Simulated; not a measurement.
input.yaml

```yaml
crystal:
  lattice:
    - [2.7683247888, 0.0, 0.0]
    - [-1.3841623944, 2.397439593, 0.0]
    - [0.0, 0.0, 9.1792483824]
  atoms:
    - { symbol: Al, position: [1.0, 0.0, 0.0] }
    - { symbol: Al, position: [1.0, 1.0, 0.5] }
    - { symbol: Al, position: [0.3333333333, 0.6666666667, 0.25] }
    - { symbol: Al, position: [0.6666666667, 0.3333333333, 0.75] }
hamiltonian:
  xc: lda
  pseudopotentials:
    kind: paw
    paw:
      Al: "pseudopotentials/Al.paw"
basis:
  ecutwfc: 420
  fft_grid_basis: typed
kpoints:
  mp_grid: { grid: [14, 14, 4], shift: [0, 0, 0] }
magnetization:
  spin_polarized: false
scf:
  occupations: { method: fermi_dirac, width: 0.1 }
  lower_state_search: "off"
output:
  stress: true
```

Terminal output

```
Warning: the record states the generating functional pbe (its physics header spells it `PBE`), which answers neither for hamiltonian.xc's functional nor for the lda family's — results may be inconsistent (PPs are generated against a specific XC)
Engine: dft, aarch64-unknown-linux-gnu
Pseudopotentials: kind: paw
Pseudopotential: Al, paw, valence charge 3, recommended cutoff 420 eV (normal) 
Functional definition: SPW92
  exchange = slater_x
  correlation = pw_c
Crystal: 4 atoms, lattice volume = 60.922 Å³
Basis set: ecut = 420 eV, 1183 PW (Γ)
Bands: 10, of which v1, the nominal top of the filled ones, is band 6 counted from 1 (5 counted from 0)
Symmetry: 24 space group operations
Space group: P63/mmc (ITA 194), of the structure as read, at distance tolerance 3.9e-5 Å
k-points: 72 of 784
Non-local potential: Al, projectors of the file, l = 0: 2, l = 1: 2, l = 2: 1
PAW form: soft (Blöchl's): semilocal exchange-correlation on the pseudo side does not see the compensation charge
PAW frozen core: Al, regenerated for the run's functional, and the local potential with it (the file was generated under x = pbe(κ = 0.804, μ = 0.2195149727645171), c = pbe(β = 0.06672455060314922))
PAW one-centre angular grid: Al, 110 points (default); XC on 64 Gauss nodes
Initial density: superposition of atomic densities (neutral atoms: chi_scale 0, normalization atom), corrected by the library's trained network
Initial wavefunctions: pseudopotential atomic-orbital guess
Functional: x = slater, c = lda
SCF iter   1: F=—  HF=-2051.456149 eV  |F-HF|=—  |Δ(HF+E_count)|=         —  Δρ=3.93e-3  dr2=9.47e-3  ethr=1.77e-3  ⟨swp⟩=7.0  Hψ=13926  notcnv=0  defer=12
automatic band count: the SCF goes on with 14 bands, as 10 were too few: the levels above may hold too much charge
SCF iter   2: F=—  HF=-2051.453614 eV  |F-HF|=—  |Δ(HF+E_count)|=   2.53e-3  Δρ=2.45e-3  dr2=3.85e-3  ethr=7.89e-5  ⟨swp⟩=1.0  Hψ=1587  notcnv=0  defer=14
SCF iter   3: F=—  HF=-2051.452000 eV  |F-HF|=—  |Δ(HF+E_count)|=   1.61e-3  Δρ=1.32e-4  dr2=1.50e-5  ethr=3.20e-5  ⟨swp⟩=2.0  Hψ=1343  notcnv=0  defer=14
SCF iter   4: F=—  HF=-2051.451995 eV  |F-HF|=—  |Δ(HF+E_count)|=   5.30e-6  Δρ=6.80e-5  dr2=1.27e-5  ethr=1.25e-7  ⟨swp⟩=2.0  Hψ=1196  notcnv=0  defer=14
iter 5 did not close the SCF: its close was put off for the readings that it lacked (scf_convergence_deferred on its scf_iter line)
SCF iter   5: F=-2051.451991 eV  HF=-2051.451991 eV  |F-HF|=6.40e-9  |Δ(HF+E_count)|=   3.59e-6  Δρ=4.79e-6  dr2=1.59e-8  ethr=1.06e-7  ⟨swp⟩=1.9  Hψ=1133  notcnv=0  defer=14
SCF iter   6: F=-2051.451991 eV  HF=-2051.451991 eV  |F-HF|=2.06e-10  |Δ(HF+E_count)|=   1.06e-8  Δρ=6.58e-7  dr2=3.80e-10  ethr=1.33e-10  ⟨swp⟩=1.9  Hψ=2793  notcnv=0
SCF 1 converged in 6 iterations: F = -2051.451991 eV  dr2 = 3.80e-10
SCF converged after 6 iterations
Free energy (F): -2051.451991 eV
Harris-Foulkes:  -2051.451991 eV  (|F-HF|=2.06e-10)
Internal energy: -2051.402613 eV  (E = F + TS)
E sigma→0 (E₀):  -2051.427302 eV
Entropy (-TS):   -0.049378 eV (-12.344 meV/atom)
Fermi energy:    8.601612 eV
--- Per-component energies (eV) ---
  E_band       = 47.574846
  E_kinetic    = 96.349626
  E_local      = 42.054383  (includes V_loc(G=0)·N_el)
  E_nonlocal   = 44.603062
  E_hartree    = 0.452107
  E_xc         = -159.513477
  E_vxc        = -119.907788  (∫ρ·V_xc dr)
  E_paw        = -1773.572210  (= ΣΔE_a)
  E_vpaw       = -16.428632  (= ΣTr[D̂ρ^β])
  E_aug_tail   = -0.000015  (compensation charges beyond the density's cutoff)
  E_ewald      = -301.998955
  E_core_change = 0.222866  (= ΣΔE_core)
  E_smearing   = -0.049378  (= −TS)
  E_closure    = 0.000000  (closes the sum)
  Σ components = -2051.451991   (vs F -2051.451991, Δ=0.00e0)
--- Stress (GPa, compression-positive) ---
        3.678430       0.000000       0.000000
        0.000000       3.678430       0.000000
        0.000000       0.000000       3.767193
  P = ⅓ Tr σ = 3.7080 GPa (37.080 kbar)
```

The run behind this (4 atoms in its input) took 1.9 s of wall time on 2 threads (processor not recorded). The program was a development build.
